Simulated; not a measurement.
Relaxed sheet of LaI2:

```yaml
crystal:
  lattice:
    - [4.24688, 0.00000, 0.00000]
    - [-2.12344, 3.67790, 0.00000]
    - [0.00000, 0.00000, 32.00000]
  periodic: [true, true, false]
  atoms:
    - { symbol: La, position: [0.00000, 0.00000, 0.50000] }
    - { symbol: I, position: [0.33333, 0.66667, 0.56646] }
    - { symbol: I, position: [0.33333, 0.66667, 0.43354] }
```

All numbers below come from DFT PBE+D3(BJ), scalar-relativistic, plane waves, PAW. Settings: cutoff 420 eV, Γ-centred mesh 9×9×1 on the computed 3-atom cell, Gaussian smearing of 0.02 eV; collinear spin with starting moments 0.4 0.0 0.0 μB. The sheet is isolated along c (Coulomb cut-off).

Atoms relax at each strain; gaps are the least on the k mesh and, where one was run, the band path; stress is positive in compression. Unstrained, the thickness is 4.253 Å; its gap was read on the k mesh alone and doesn't compare with the rows, so it is left out.

(1) How does it respond to biaxial strain?

The state reached may not be the lowest one. Spin-orbit coupling is left out, which matters for the bands of heavy elements. Empty f levels come out too low without a Hubbard U and can form the conduction band's edge or flat bands above it. The sheet is a generated trial structure of the 1H type, which may not exist. Gaps are read on the k points sampled, so a band crossing between them can be missed.

Answers

(1) 
```csv
strain (%),ΔE (meV/cell),σxx (N/m),σyy (N/m),gap,thickness (Å)
-4,65.8,1.84,1.84,0.18 eV,4.399
-2,15.6,0.84,0.84,0.28 eV,4.326
+2,14.5,-0.71,-0.71,0.42 eV,4.181
+4,55.7,-1.32,-1.32,0.37 eV,4.112
+7,161.1,-2.06,-2.06,0.34 eV,4.010
```

The stresses at ±2 % give slopes of 39 (xx) and 39 N/m (yy), which are C11 + C12 and C22 + C12 of the sheet. The energy agrees: (ΔE₊ + ΔE₋)/(ε²·A) with A = 15.62 Å² is 77 N/m, against their sum of 78 N/m.

Wall times with 3 atoms in the input, where recorded: PBE+D3(BJ) cell relaxation, 22 s; PBE+D3(BJ) relaxation (5 runs), 34 to 45 s each. They ran on 4 threads of Intel Xeon Platinum 8559C (Emerald Rapids). Launch command: `dft run input.yaml --threads 4 --pin off --max-ram 10240MiB --backend cpu --events-out ev --progress --plain --runs-dir out`. This isn't a like-for-like benchmark. The hosts were shared with other jobs. The program was a development build.
